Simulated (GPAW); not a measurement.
Crystal: B.

```xyz
1
Lattice="2.3461 0.0000 0.0000 0.0000 2.3461 0.0000 0.0000 0.0000 1.5858" Properties=species:S:1:pos:R:3 pbc="T T T"
B     1.1731    1.1731    0.7929
```

The cell was built by a generator and needn't be a form met in nature.

| Item | Value |
| --- | --- |
| Program | GPAW 26.7.0 |
| Task | relaxation of cell and atoms |
| Functional | revPBE |
| Dispersion | D4 |
| Potentials or basis | the program's PAW data sets (release 1.2.1) made for this functional |
| Cutoff | 800 eV |
| Basis | pw |
| k mesh | 11 × 11 × 16 |
| Occupations | fermi-dirac, width 0.05 eV |
| Spin | no spin polarisation |

At the start: pressure 7.9 GPa; volume 8.73 Å³/atom.

Task: How do energy, volume and symmetry change on relaxing?

Result: Over 3 steps the energy falls by 7.7 meV/atom and the volume is 8.88 Å³/atom (+1.8 %); space group P4/mmm (No. 123, to 0.05 Å).

The path:
```tsv
step	energy change (eV)	largest force (eV/Å)	pressure (GPa)	volume (Å³)
1	0.0000	0.0000	7.91	8.73
2	-0.0077	0.0000	-0.33	8.89
3	-0.0077	0.0000	0.00	8.88
```

Final structure:
```yaml
crystal:
  lattice:
    - [2.37120, 0.00000, 0.00000]
    - [0.00000, 2.37120, 0.00000]
    - [0.00000, 0.00000, 1.58020]
  atoms:
    - { symbol: B, position: [0.50000, 0.50000, 0.50000] }
```

Caveat: the real-space grid changes only in steps as the cell moves; pairwise dispersion overbinds metals, which lowers pressure and volume.

Time and hardware: the revPBE+D4 cell relaxation behind this took 36 s of wall time on one thread of Arm Neoverse V1. The host was shared, so the time is rough.
